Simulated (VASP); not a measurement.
# RuS (F-43m) in VASP: a series of runs

One crystal, RuS, is run at these levels: PBEsol+U; tasks: single point.

All numbers are computed with VASP 6.6.1; they aren't measurements. Logs are shortened: lines on timing, memory, paths and dates and some standing lists are left out, and cuts for length are marked.

## Step 1: The structure

Symmetry: F-43m, No. 216, cubic system. The conventional cell has a = 5.529 Å, b = 5.529 Å, c = 5.529 Å, α = 90.00°, β = 90.00°, γ = 90.00°. Ru (site symmetry -43m) has 4 S at 2.39 Å as nearest neighbours. Around S (site symmetry -43m) lie 4 Ru at 2.39 Å.

The cell comes from a database or a generator and needn't be the stable form of this composition.

## Step 2: Single point, PBEsol+U, collinear spin, ferromagnetic start

Input file INCAR:

```
PREC = Accurate ; ENCUT = 520
EDIFF = 1E-6 ; ISMEAR = 0
SIGMA = 0.05 ; LREAL = False
LASPH = True ; NELM = 100
ALGO = Normal ; ISIF = 2
LWAVE = False ; LCHARG = False
ISPIN = 2 ; MAGMOM = 1 0
LORBIT = 11 ; NUPDOWN = 0
LMAXMIX = 4 ; LDAU = True
LDAUTYPE = 2 ; LDAUL = 2 -1
LDAUU = 7 0 ; LDAUJ = 0 0
LDAUPRINT = 1 ; GGA = PS
```

Input file KPOINTS:

```
regular mesh
0
Gamma
  6 6 6
```

Input file POSCAR:

```
RuS
1.0
    0.0000000000      2.7642955000      2.7642955000
    2.7642955000      0.0000000000      2.7642955000
    2.7642955000      2.7642955000      0.0000000000
Ru S
1 1
Direct
    0.0000000000      0.0000000000      0.0000000000
    0.2500000000      0.2500000000      0.2500000000
```

Potentials or basis: VASP PAW PBE potentials, release 64 (Ru_pv, S).

On the command line:

```console
cat potpaw_PBE.64/Ru_pv/POTCAR potpaw_PBE.64/S/POTCAR > POTCAR
mpirun -np 1 vasp_std > vasp.out
```

OUTCAR:

```text
PREC = Accurate
   ENCUT = 520
   EDIFF = 1E-6
   ISMEAR = 0
   LREAL = False
   LASPH = True
   NELM = 100
   ISIF = 2
   ISPIN = 2
   LORBIT = 11
   NUPDOWN = 0
   GGA = PS

 ion  position               nearest neighbor table
   1  0.000  0.000  0.000-   2 2.39   2 2.39   2 2.39   2 2.39
   2  0.250  0.250  0.250-   1 2.39   1 2.39   1 2.39   1 2.39

  LATTYP: Found a face centered cubic cell.
 ALAT       =     5.5285910000

  Lattice vectors:

 A1 = (   0.0000000000,   2.7642955000,   2.7642955000)
 A2 = (   2.7642955000,   0.0000000000,   2.7642955000)
 A3 = (   2.7642955000,   2.7642955000,   0.0000000000)

Analysis of symmetry for initial positions (statically):
=====================================================================
 Subroutine PRICEL returns:
 Original cell was already a primitive cell.

 Routine SETGRP: Setting up the symmetry group for a
 face centered cubic supercell.

 Subroutine GETGRP returns: Found 24 space group operations
 (whereof 24 operations were pure point group operations)
 out of a pool of 48 trial point group operations.

The static configuration has the point symmetry T_d .

Analysis of symmetry for dynamics (positions and initial velocities):
=====================================================================
 Subroutine PRICEL returns:
 Original cell was already a primitive cell.

 Routine SETGRP: Setting up the symmetry group for a
 face centered cubic supercell.

 Subroutine GETGRP returns: Found 24 space group operations
 (whereof 24 operations were pure point group operations)
 out of a pool of 48 trial point group operations.

The dynamic configuration has the point symmetry T_d .

Analysis of structural, dynamic, and magnetic symmetry:
=====================================================================
 Subroutine PRICEL returns:
 Original cell was already a primitive cell.

 Routine SETGRP: Setting up the symmetry group for a
 face centered cubic supercell.

 Subroutine GETGRP returns: Found 24 space group operations
 (whereof 24 operations were pure point group operations)
 out of a pool of 48 trial point group operations.

The overall configuration has the point symmetry T_d .

 Subroutine INISYM returns: Found 24 space group operations
 (whereof 24 operations are pure point group operations),
 and found     1 'primitive' translations

----------------------------------------------------------------------------------------

                                     Primitive cell

  volume of cell :      42.2458

  direct lattice vectors                    reciprocal lattice vectors
     0.000000000  2.764295500  2.764295500    -0.180877913  0.180877913  0.180877913
     2.764295500  0.000000000  2.764295500     0.180877913 -0.180877913  0.180877913
     2.764295500  2.764295500  0.000000000     0.180877913  0.180877913 -0.180877913

  length of vectors
     3.909304187  3.909304187  3.909304187     0.313289735  0.313289735  0.313289735

  position of ions in fractional coordinates (direct lattice)
     0.000000000  0.000000000  0.000000000
     0.250000000  0.250000000  0.250000000

  ion indices of the primitive-cell ions
   primitive index   ion index
                 1           1
                 2           2

----------------------------------------------------------------------------------------

 KPOINTS: regular mesh

Automatic generation of k-mesh.
 Grid dimensions read from file:
 generate k-points for:    6    6    6

 Generating k-lattice:

  Cartesian coordinates                     Fractional coordinates (reciprocal lattice)
    -0.030146319  0.030146319  0.030146319     0.166666667  0.000000000  0.000000000
     0.030146319 -0.030146319  0.030146319     0.000000000  0.166666667  0.000000000
     0.030146319  0.030146319 -0.030146319     0.000000000  0.000000000  0.166666667

  Length of vectors
     0.052214956  0.052214956  0.052214956

  Shift w.r.t. Gamma in fractional coordinates (k-lattice)
     0.000000000  0.000000000  0.000000000

 Subroutine IBZKPT returns following result:
 ===========================================

 Found     16 irreducible k-points:

 Following reciprocal coordinates:
            Coordinates               Weight
  0.000000  0.000000  0.000000      1.000000
  0.166667  0.000000  0.000000      8.000000
  0.333333  0.000000  0.000000      8.000000
  0.500000  0.000000  0.000000      4.000000
  0.166667  0.166667  0.000000      6.000000
  0.333333  0.166667  0.000000     24.000000
[... 45 lines left out ...]
   IALGO  =     38    algorithm
   IMIX   =      4    mixing-type and parameters
     AMIX     =   0.40;   BMIX     =  1.00
     AMIX_MAG =   1.60;   BMIX_MAG =  1.00
  volume/ion in A,a.u.               =      21.12       142.54
  Fermi-wavevector in a.u.,A,eV,Ry     =   1.275921  2.411141 22.149927  1.627974
  Thomas-Fermi vector in A             =   2.408606
   LORBIT       =     11    0 simple, 1 ext, 2 COOP (PROOUT), +10 PAW based schemes
 LDA+U is selected, type is set to LDAUTYPE =  2
   angular momentum for each species LDAUL =     2   -1
   U (eV)           for each species LDAUU =   7.0  0.0
   J (eV)           for each species LDAUJ =   0.0  0.0
   GGA     = PS    functional components
   LHFCALC =     F    Hartree Fock is set to
   AEXX    =    0.0000 exact exchange contribution
   IVDW    =     0    specifies the selected vdW correction
   LEPSILON=     F    determine dielectric tensor
   LRPA    =     F    only Hartree local field effects (RPA)
 spin polarized calculation
 Gauss-broadening in eV      SIGMA  =   0.05
  energy-cutoff  :      520.00
  volume of cell :       42.25
 maximum number of plane-waves:      1158
 NGX is ok and might be reduce to    30
   NGX = 15   NGY = 15   NGZ = 15

 number of electron      20.0000000 magnetization       1.0000000

 number of electron      19.9999994 magnetization      -0.2717831

 Free energy of the ion-electron system (eV)
  ---------------------------------------------------
  ext. energy  EPLUGINS =         0.00000000
  ---------------------------------------------------
  free energy    TOTEN  =        -6.01033742 eV

  energy without entropy =       -6.00406019  energy(sigma->0) =       -6.00719881

atom =   1  type =  1  l = 2

 onsite density matrix

spin component  1

  0.4627  0.0000  0.0000  0.0000 -0.0000
  0.0000  0.4627 -0.0000 -0.0000 -0.0000
  0.0000 -0.0000  0.8444 -0.0000  0.0000
  0.0000 -0.0000 -0.0000  0.4627  0.0000
 -0.0000 -0.0000  0.0000  0.0000  0.8444

spin component  2

  0.4628  0.0000  0.0000  0.0000 -0.0000
  0.0000  0.4628 -0.0000 -0.0000 -0.0000
  0.0000 -0.0000  0.8444 -0.0000  0.0000
  0.0000 -0.0000 -0.0000  0.4628  0.0000
 -0.0000 -0.0000  0.0000  0.0000  0.8444

 occupancies and eigenvectors

  o =  0.4627  v =  1.0000  0.0000  0.0000  0.0000  0.0000  0.0000  0.0000  0.0000  0.0000  0.0000      0.0000  0.0000  0.0000  0.0000  0.0000  0.0000  0.0000  0.0000  0.0000  0.0000
  o =  0.4627  v =  0.0000  0.9271  0.0000 -0.3748 -0.0000  0.0000  0.0000  0.0000  0.0000  0.0000      0.0000  0.0000  0.0000  0.0000  0.0000  0.0000  0.0000  0.0000  0.0000  0.0000
  o =  0.4627  v =  0.0000 -0.3748 -0.0000 -0.9271  0.0000  0.0000  0.0000  0.0000  0.0000  0.0000      0.0000  0.0000  0.0000  0.0000  0.0000  0.0000  0.0000  0.0000  0.0000  0.0000
  o =  0.4628  v =  0.0000  0.0000  0.0000  0.0000  0.0000  0.0000  0.9780  0.0000  0.2087 -0.0000      0.0000  0.0000  0.0000  0.0000  0.0000  0.0000  0.0000  0.0000  0.0000  0.0000
  o =  0.4628  v =  0.0000  0.0000  0.0000  0.0000  0.0000  1.0000  0.0000  0.0000  0.0000  0.0000      0.0000  0.0000  0.0000  0.0000  0.0000  0.0000  0.0000  0.0000  0.0000  0.0000
  o =  0.4628  v =  0.0000  0.0000  0.0000  0.0000  0.0000  0.0000 -0.2087 -0.0000  0.9780 -0.0000      0.0000  0.0000  0.0000  0.0000  0.0000  0.0000  0.0000  0.0000  0.0000  0.0000
  o =  0.8444  v =  0.0000  0.0000  0.0000  0.0000  0.0000  0.0000  0.0000 -0.2588  0.0000  0.9659      0.0000  0.0000  0.0000  0.0000  0.0000  0.0000  0.0000  0.0000  0.0000  0.0000
  o =  0.8444  v =  0.0000  0.0000  0.0000  0.0000  0.0000  0.0000 -0.0000  0.9659  0.0000  0.2588      0.0000  0.0000  0.0000  0.0000  0.0000  0.0000  0.0000  0.0000  0.0000  0.0000
  o =  0.8444  v =  0.0000 -0.0000  0.7810 -0.0000 -0.6245  0.0000  0.0000  0.0000  0.0000  0.0000      0.0000  0.0000  0.0000  0.0000  0.0000  0.0000  0.0000  0.0000  0.0000  0.0000
  o =  0.8444  v =  0.0000  0.0000 -0.6245  0.0000 -0.7810  0.0000  0.0000  0.0000  0.0000  0.0000      0.0000  0.0000  0.0000  0.0000  0.0000  0.0000  0.0000  0.0000  0.0000  0.0000

 number of electron      19.9999994 magnetization       0.0000641

 Free energy of the ion-electron system (eV)
  ---------------------------------------------------
  ext. energy  EPLUGINS =         0.00000000
  ---------------------------------------------------
  free energy    TOTEN  =        -6.56002290 eV

  energy without entropy =       -6.55311780  energy(sigma->0) =       -6.55657035

 E-fermi :   5.9762     XC(G=0): -10.3659

 val. band max:        5.9361934668   @ k =  -0.3333   0.5000   0.1667
 cond. band min:       5.9821958306   @ k =  -0.3333   0.3333   0.1667
 fundamental gap:      0.0460023638
 Fermi energy:         5.9766089204

 spin component 1

 k-point     1 :       0.0000    0.0000    0.0000
  band No.  band energies     occupation
      1     -36.5011      1.00000
      2     -36.5011      1.00000
      3     -36.5011      1.00000
      4      -8.5267      1.00000
      5       0.7948      1.00000
      6       0.7948      1.00000
      7       0.7948      1.00000
      8       2.3798      1.00000
      9       2.3798      1.00000
     10       7.3247      0.00000
     11       8.6781      0.00000
     12       8.6781      0.00000
[... 258 lines left out ...]
      1     -36.5193      1.00000
      2     -36.5115      1.00000
      3     -36.5089      1.00000
      4      -7.6909      1.00000
      5      -0.2527      1.00000
      6       0.9899      1.00000
      7       1.7297      1.00000
      8       3.0760      1.00000
      9       3.4849      1.00000
     10       3.9451      1.00000
     11       5.7956      1.00000
     12       5.9362      0.87351
     13      11.7498      0.00000
     14      12.7586      0.00000
     15      14.6102      0.00000
 Fermi energy:         5.9761663102

 spin component 2

 k-point     1 :       0.0000    0.0000    0.0000
  band No.  band energies     occupation
      1     -36.5011      1.00000
      2     -36.5011      1.00000
      3     -36.5011      1.00000
      4      -8.5265      1.00000
      5       0.7946      1.00000
      6       0.7946      1.00000
      7       0.7946      1.00000
      8       2.3800      1.00000
      9       2.3800      1.00000
     10       7.3248      0.00000
     11       8.6778      0.00000
     12       8.6778      0.00000
[... 259 lines left out ...]
      2     -36.5116      1.00000
      3     -36.5090      1.00000
      4      -7.6908      1.00000
      5      -0.2526      1.00000
      6       0.9900      1.00000
      7       1.7297      1.00000
      8       3.0761      1.00000
      9       3.4848      1.00000
     10       3.9447      1.00000
     11       5.7951      1.00000
     12       5.9359      0.87276
     13      11.7497      0.00000
     14      12.7587      0.00000
     15      14.6222      0.00000

------------------------ aborting loop because EDIFF is reached ----------------------------------------

  FORCE on cell =-STRESS in cart. coord.  units (eV):
  Direction    XX          YY          ZZ          XY          YZ          ZX
  --------------------------------------------------------------------------------------
  -------------------------------------------------------------------------------------
  Total       -4.5297152     -4.5297152     -4.5297152      0.0000000     -0.0000000      0.0000000
  in kB     -171.7900809   -171.7900809   -171.7900809      0.0000000     -0.0000000      0.0000000
  external PRESSURE =    -171.7900809 kB  Pullay stress =       0.0000000 kB

 VOLUME and BASIS-vectors are now :
 -----------------------------------------------------------------------------
  energy-cutoff  :      520.00
  volume of cell :       42.25
      direct lattice vectors                 reciprocal lattice vectors
     0.000000000  2.764295500  2.764295500    -0.180877913  0.180877913  0.180877913
     2.764295500  0.000000000  2.764295500     0.180877913 -0.180877913  0.180877913
     2.764295500  2.764295500  0.000000000     0.180877913  0.180877913 -0.180877913

 POSITION                                       TOTAL-FORCE (eV/Angst)
 -----------------------------------------------------------------------------------
      0.00000      0.00000      0.00000         0.000000      0.000000      0.000000
      1.38215      1.38215      1.38215        -0.000000     -0.000000     -0.000000
 -----------------------------------------------------------------------------------
    total drift:                                0.000000      0.000000      0.000000

  FREE ENERGIE OF THE ION-ELECTRON SYSTEM (eV)
  ---------------------------------------------------
  free  energy   TOTEN  =        -6.5600228994 eV

  energy  without entropy=       -6.5531177970  energy(sigma->0) =       -6.55657035

 total charge

# of ion       s       p       d       tot
------------------------------------------
    1        0.278   6.156   6.104  12.538
    2        1.314   2.281   0.000   3.594
--------------------------------------------------
tot          1.592   8.437   6.104  16.132

 magnetization (x)

# of ion       s       p       d       tot
------------------------------------------
    1       -0.000   0.000  -0.000  -0.000
    2        0.000   0.000   0.000   0.000
--------------------------------------------------
tot          0.000   0.000  -0.000  -0.000
```

It took 64 s on 1 thread of AMD EPYC, shared host; peak memory 0.15 GiB.

What came out:

| Item | Value |
| --- | --- |
| Free energy | -6.5600 eV |
| Pressure | -17.2 GPa |
| Net moment | 0.00 μB per cell |
| Valence electrons inside the program's atomic spheres | Ru 12.54; S 3.59 |

Eigenvalues of the final occupation matrices:
```tsv
site	spin	trace	eigenvalues
site 1 d	1	3.08	0.46 0.46 0.46 0.84 0.84
site 1 d	2	3.08	0.46 0.46 0.46 0.84 0.84
```

Caveat: the PAW data sets were made with another functional, which shifts forces and pressure a little; the total moment is fixed, so each spin has its own Fermi level.

## Step 3: Single point, PBEsol+U, collinear spin, ferromagnetic start

Input file INCAR:

```
SYSTEM = RuS
PREC = Accurate
ENCUT = 520
EDIFF = 1E-6
ISMEAR = 0
SIGMA = 0.05
LREAL = .False.
LASPH = .True.
NELM = 60
ALGO = Fast
ISIF = 2
LWAVE = .False.
LCHARG = .False.
ISPIN = 2
MAGMOM = 1 0
LORBIT = 11
LMAXMIX = 4
LDAU = .True.
LDAUTYPE = 2
LDAUL = 2 -1
LDAUU = 2 0
LDAUJ = 0 0
LDAUPRINT = 1
GGA = PS
```

Input file KPOINTS:

```
Automatic mesh
0
Gamma
  6 6 6
  0 0 0
```

POSCAR is that of step 2.

Potentials or basis: VASP PAW PBE potentials, release 64 (Ru_pv, S).

On the command line:

```console
cat potpaw_PBE.64/Ru_pv/POTCAR potpaw_PBE.64/S/POTCAR > POTCAR
mpirun -np 1 vasp_std > vasp.out
```

Run time: 65 s. Hardware: 1 thread of AMD EPYC, shared host; peak memory 0.15 GiB.

It converged, with:

- Free energy: -11.9479 eV
- Pressure: -20.3 GPa
- Band gap on the k mesh: none (metal or under the smearing width)
- Net moment: 0.60 μB per cell
- Site moments: Ru +0.59; S -0.02 μB
- Valence electrons inside the program's atomic spheres: Ru 12.49; S 3.56

Levels at points of the mesh, in eV from the Fermi level:
Spin up:
| k point | band 7 | band 8 | band 9 | band 10 | band 11 | band 12 | band 13 | band 14 |
| --- | --- | --- | --- | --- | --- | --- | --- | --- |
| (0.00, 0.00, 0.00) | -5.24 | -1.91 | -1.91 | 1.61 | 2.49 | 2.49 | 2.49 | 7.47 |
| (0.50, 0.00, 0.00) | -4.88 | -1.67 | -1.67 | -1.41 | 1.00 | 1.00 | 4.05 | 7.79 |
| (0.50, 0.50, 0.00) | -4.17 | -2.17 | -1.34 | -1.12 | -0.61 | -0.61 | 5.04 | 6.59 |
Spin down:
```tsv
k point	band 6	band 7	band 8	band 9	band 10	band 11	band 12	band 13	band 14	band 15
(0.00, 0.00, 0.00)	-4.88	-4.88	-1.71	-1.71	1.70	3.04	3.04	3.04	7.55	7.55
(0.50, 0.00, 0.00)	-4.61	-4.61	-1.36	-1.36	-0.61	1.49	1.49	4.17	7.91	8.41
(0.50, 0.50, 0.00)	-3.98	-3.98	-1.53	-1.13	-0.95	0.10	0.10	5.38	6.72	9.92
```

Eigenvalues of the final occupation matrices:
```tsv
site	spin	trace	eigenvalues
site 1 d	1	3.35	0.62 0.62 0.62 0.74 0.74
site 1 d	2	2.76	0.42 0.42 0.42 0.76 0.76
```

Caveat: the PAW data sets were made with another functional, which shifts forces and pressure a little. The state reached can hang on the start; a lower one may exist.

## Step 4: Single point, PBEsol+U, collinear spin, antiferromagnetic start

Input file INCAR:

```
SYSTEM = RuS
ALGO = Normal ; EDIFF = 1E-6
ENCUT = 520 ; GGA = PS
ISIF = 2 ; ISMEAR = 0
ISPIN = 2 ; LASPH = .True.
LCHARG = .False. ; LDAU = .True.
LDAUJ = 0 0 ; LDAUL = 2 -1
LDAUPRINT = 1 ; LDAUTYPE = 2
LDAUU = 2 0 ; LMAXMIX = 4
LORBIT = 11 ; LREAL = .False.
LWAVE = .False. ; MAGMOM = 1 -1 0 0
NBANDS = 32 ; NELM = 80
PREC = Accurate ; SIGMA = 0.05
```

Input file KPOINTS:

```
k-points
0
Gamma
  6 6 6
  0 0 0
```

Input file POSCAR:

```
RuS
1.0
    0.0000000000      2.7642955000      2.7642955000
    2.7642955000      0.0000000000      2.7642955000
    5.5285910000      5.5285910000      0.0000000000
Ru S
2 2
Direct
    0.0000000000      0.0000000000      0.0000000000
    0.0000000000      0.0000000000      0.5000000000
    0.2500000000      0.2500000000      0.1250000000
    0.2500000000      0.2500000000      0.6250000000
```

On the command line:

```console
cat potpaw_PBE.64/Ru_pv/POTCAR potpaw_PBE.64/S/POTCAR > POTCAR
mpirun -np 1 vasp_std > vasp.out
```

Run time: 8.1 min. Hardware: 1 thread of AMD EPYC, shared host; peak memory 0.3 GiB.

The run converged. Its results:

```yaml
Free_energy: -23.8834 eV
Pressure: -20.8 GPa
Band_gap_on_the_k_mesh: none (metal or under the smearing width)
Net_moment: 0.00 μB per cell
Site_moments: Ru +0.41, -0.41; S -0.01, +0.01 μB
Valence_electrons_inside_the_program's_atomic_spheres: Ru 12.49; S 3.56
```

Stress tensor (GPa, compression positive):
```
-20.81  -0.05   0.05
 -0.05 -20.81   0.05
  0.05   0.05 -20.81
```

Levels at points of the mesh, in eV from the Fermi level:
Spin up:
```tsv
k point	band 17	band 18	band 19	band 20	band 21	band 22	band 23	band 24
(0.00, 0.00, 0.00)	-1.51	-1.51	-1.06	1.16	1.16	1.59	2.71	2.73
(0.50, 0.00, 0.00)	-1.56	-1.24	-1.07	-1.06	-0.32	-0.27	1.19	1.21
(0.00, 0.00, 0.50)	-1.74	-1.74	0.48	0.78	1.92	1.92	2.26	2.26
(0.50, 0.00, 0.50)	-1.59	-1.38	-1.26	-0.85	0.36	0.60	0.64	0.72
```
Spin down:
```tsv
k point	band 18	band 19	band 20	band 21	band 22	band 23
(0.00, 0.00, 0.00)	-1.51	-1.06	1.16	1.16	1.59	2.71
(0.50, 0.00, 0.00)	-1.24	-1.07	-1.06	-0.32	-0.27	1.19
(0.00, 0.00, 0.50)	-1.74	0.48	0.78	1.92	1.92	2.26
(0.50, 0.00, 0.50)	-1.38	-1.26	-0.85	0.36	0.60	0.64
```

Eigenvalues of the final occupation matrices:
```
    site  spin  trace               eigenvalues
site 1 d     1   3.26  0.56 0.59 0.59 0.76 0.76
site 1 d     2   2.86  0.45 0.45 0.49 0.74 0.74
site 2 d     1   2.86  0.45 0.45 0.49 0.74 0.74
site 2 d     2   3.26  0.56 0.59 0.59 0.76 0.76
```

Caveat: the PAW data sets were made with another functional, which shifts forces and pressure a little.

## Step 5: Overview

| spin | U | fixed moment (μB) | supercell matrix | gap on the mesh (eV) | pressure (GPa) | moment (μB) |
| --- | --- | --- | --- | --- | --- | --- |
| collinear, ferromagnetic start | Ru d U = 7 eV | 0 | - | - | -17.2 | 0.00 |
| collinear, ferromagnetic start | Ru d U = 2 eV | - | - | none | -20.3 | 0.60 |
| collinear, antiferromagnetic start | Ru d U = 2 eV | - | [1, 0, 0, 0, 1, 0, 0, 0, 2] | none | -20.8 | 0.00 |

Alike in all rows: task single point; level PBEsol+U; potentials or basis VASP PAW PBE potentials, release 64 (Ru_pv, S); cell as given; k mesh 6 × 6 × 6; cutoff (eV) 520; smearing gaussian 0.05 eV.

Caveats: the PAW data sets were made with another functional, which shifts forces and pressure a little; the total moment is fixed, so each spin has its own Fermi level (some runs).

Absolute energies hang on the potentials; compare differences alone.
